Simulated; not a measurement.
Relaxed sheet of Y$_{2}$NF$_{2}$ (a trial structure of the M2XT2 hcp type), cell area A = 9.919 Å²:

```yaml
crystal:
  lattice:
    - [3.38434, 0.00000, 0.00000]
    - [-1.69217, 2.93093, 0.00000]
    - [0.00000, 0.00000, 34.00000]
  periodic: [true, true, false]
  atoms:
    - { symbol: Y, position: [0.33333, 0.66667, 0.54053] }
    - { symbol: Y, position: [0.66667, 0.33333, 0.45947] }
    - { symbol: N, position: [0.00000, 0.00000, 0.50000] }
    - { symbol: F, position: [0.00000, 0.00000, 0.57992] }
    - { symbol: F, position: [0.00000, 0.00000, 0.42008] }
```

Computed with DFT PBE+D3(BJ), scalar-relativistic, plane waves, PAW. Plane waves to 420 eV, a k mesh through Γ of 12×12×1 on the computed 5-atom cell and Gaussian smearing (0.10 eV); no spin polarisation. The sheet is isolated along c (Coulomb cut-off).

Under biaxial strain, atoms relaxed, stress positive in compression; ΔE is the free energy at this smearing, of which the stress is the derivative:

```csv
strain (%),σxx (N/m),σyy (N/m),ΔE (meV/cell),thickness (Å)
-2,4.440,4.440,53.12,5.491
+2,-3.897,-3.897,50.02,5.386
```

Q: Which in-plane elastic constants follow from the stresses?

A: With εxx = εyy = ε the tension along x is (C11 + C12)ε. The central difference gives C11 + C12 = (4.440 − (-3.897))/0.04 = 208.4 N/m and C22 + C12 = 208.4 N/m. The layer modulus for a change of area, (C11 + C22 + 2C12)/4, is 104.2 N/m.

Q: Do the energies agree?

A: The second difference [ΔE(−ε) + ΔE(+ε)]/(A·ε²) = (53.12 + 50.02) meV/(9.919 Å² × 0.0004) × 16.02 N/m per eV/Å² = 416.4 N/m should equal C11 + C22 + 2C12 = 416.8 N/m; they differ by 0.1 %, so the two routes agree. The stress in compression and in tension differ in size because of the third-order constants.

Q: The unstrained thickness between the outer atoms is 5.435 Å. How does it respond?

A: d ln t/dε = (5.386 − 5.491)/(5.435 × 0.04) = -0.48: the sheet thins as it is stretched, as its bonds turn towards the plane.

Spin polarisation was left out, and a magnetic state may lie lower.

The sheet resists a uniform change of area with a layer modulus of 104.2 N/m, and it is stiffer in compression than in tension. This is the usual anharmonicity of polar bonds, whose short-range repulsion rises faster on shortening than the attraction changes on stretching. The thickness response of -0.48 is much weaker than rigid Y–N and Y–F bonds would require in this geometry. The bonds therefore change length as well as tilt, and this stretching probably supplies much of the stiffness.

Counting Y as trivalent, nitride and fluoride leave one electron per formula unit, which probably occupies states of largely Y 4d character. With an odd electron count and paired spins imposed, the computed sheet has to be metallic, so that metallicity is no independent finding about the ground state. Equal strain along both axes fixes only the sum of C11 and C12, which leaves the in-plane Poisson ratio and the resistance to shear undetermined.

Wall time of the runs with 5 atoms in the input, where recorded: PBE+D3(BJ) relaxation (5 runs), 69 s to 1.8 min each; PBE+D3(BJ) cell relaxation, 94 s. They ran on one thread (processor not recorded). The times give a sense of scale, and aren't a controlled comparison. The program was a development build.
